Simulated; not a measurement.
## Te₂W, a known structure type with other elements, at an estimated volume

```
W Te
1.0
     3.47705    0.00000    0.00000
    -1.73852    3.01121    0.00000
     0.00000    0.00000   13.73020
W Te
2 4
Cartesian
  0.0000 2.0075 3.4325
  1.7385 1.0037 10.2976
  0.0000 2.0075 8.5278
  1.7385 1.0037 1.6627
  0.0000 2.0075 12.0675
  1.7385 1.0037 5.2024
```

The numbers come from plane-wave PAW DFT: r2SCAN, no spin polarisation, 500 eV, 8×8×2 Γ-centred k points, cold occupations (width 0.0979 eV). Nothing was relaxed.

(1) Metal or insulator? Give the gap.

(2) Which element gives electrons and which takes them?

(3) Is it stable against the elements?

(4) Describe some of the short contacts.

(5) Which atom feels the largest force, and which way?

Origin: a known structure type with other elements, at an estimated volume, so it need not be a known compound. Caveats: no spin-orbit coupling, which can shift this gap by tenths of an eV.

Results:

(1) The gap is 0.90 eV, indirect (the least direct gap found is 1.14 eV).

(2) Bader charges in e: Te -0.35, W +0.70. In the mean W gives up most and Te takes most, against the order of Pauling's electronegativities.

(3) -0.04 eV an atom against the elements' usual phases (free molecules for gases, crystals otherwise, with no correction for O₂ or N₂), too near zero to call. Relaxing would lower it.

(4) W–Te at 2.68 Å: least valence density 0.51 e/Å³ and ELF 0.52 there. Both are smooth PAW fields, read partly inside the augmentation spheres.

(5) The largest is on Te4 (and as large on other atoms): 0.76 eV/Å, components (0.00, 0.00, -0.76). It makes 131° with the line to a nearest neighbour, W1 at 2.68 Å.

Timing: the run behind this (6 atoms in its input) took 71 s of wall time on one thread (processor not recorded). The program was a development build.
